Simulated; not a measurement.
Kick test of a cell of Cd2SeS

It was reached by relaxing an invented guess, and it needn't be the stable form of this composition.

These are results of DFT PBE, scalar-relativistic, plane waves, PAW, not measurements. Plane waves to 420 eV, a k mesh through Γ of 6×6×6 on the computed 4-atom cell and Gaussian smearing (0.02 eV); no spin polarisation.

The cell below (4 atoms, space group R3m (No. 160)) is relaxed within its symmetry.

```yaml
crystal:
  lattice:
    - [2.14197, 1.23667, 7.00504]
    - [-2.14197, 1.23667, 7.00504]
    - [0.00000, -2.47334, 7.00504]
  atoms:
    - { symbol: Cd, position: [0.99663, 0.99663, 0.99663] }
    - { symbol: Cd, position: [0.50355, 0.50355, 0.50355] }
    - { symbol: Se, position: [0.12420, 0.12420, 0.12420] }
    - { symbol: S, position: [0.62562, 0.62562, 0.62562] }
```

For the test a repeat of it with 8 atoms (edges 4.28, 7.42, 7.43 Å) was strained at random (σ = 1.5 % a component), the atoms were moved at random (σ = 0.05 Å), and all was relaxed again on a coarse 4×2×4 mesh (in the run’s order of axes) with 0.10 eV smearing, with no symmetry imposed.

Q: Does it come back?

A: It returns, within 1 meV/atom of the unmoved cell on that mesh and with the same symmetry when read at 0.1 Å (Cm at 0.01 Å, so small strains and shifts remain). So it is stable against the distortions that fit this cell and that this random move excites. Modes that don't fit the cell aren't tested.

Wall times, where recorded: PBE single point (8 atoms), 6.6 s; PBE cell relaxation (2 runs, 4 to 8 atoms), 20 to 61 s each. They ran on one thread of Intel Xeon 6975P-C (Granite Rapids). Launch command: `dft run input.yaml --threads 1 --pin off --max-ram 2560MiB --backend cpu --events-out ev --progress --plain --runs-dir out`. The times give a sense of scale, and aren't a controlled comparison. The hosts were shared, so the times are rough. The program was a development build.
